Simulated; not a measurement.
What DFT gives for RbAlF$_{2}$

```
CELL_PARAMETERS angstrom
5.75400 0.00000 0.00000
2.71991 5.01244 0.00000
0.00000 0.00000 13.96296
ATOMIC_POSITIONS crystal
F 0.37164 0.32928 0.25838
F 0.89285 0.31775 0.25519
F 0.23540 0.15599 0.10011
F 0.41578 0.82521 0.27136
Al 0.23652 0.14520 0.22016
Al 0.55025 0.51540 0.29476
Rb 0.51943 0.55256 0.03050
Rb 0.87169 0.82428 0.13042
```

Level: r2SCAN, no spin polarisation; 500 eV; 4×4×1 Γ-centred mesh; fermi-dirac occupations (width 0.1 eV); the program, fixed geometry.

Task: Is it stable against the elements?

Result: -1.63 eV an atom against the elements' usual phases (free molecules for gases, crystals otherwise, with no correction for O₂ or N₂), so it is bound against them; other compounds may still compete. Relaxing would lower it.

Task: Metal or insulator?

Result: Counting bands on this mesh leaves a gap of 0.22 eV, but it is narrow, so a finer mesh and a narrower smearing would have to settle it.

Task: Which atom feels the largest force, and which way?

Result: The largest is on Al6: 5.65 eV/Å, components (-0.25, -4.35, 3.60). It makes 152° with the line to a nearest neighbour, F4 at 1.59 Å, pointing away from it.

Origin: a slab in vacuum, so it need not be a known compound. Caveats: the exchange-correlation potential is rough where the density is thin; many states at the Fermi level without spin polarisation, so a magnetic state may lie lower; the k mesh is coarse if the cell is a metal; atoms or cell far from equilibrium; the gap is not wide against the smearing; stress is the mean over slab and vacuum.

Run time: the run behind this (8 atoms in its input) took 24 s of wall time on 2 threads (processor not recorded). The program was a development build.
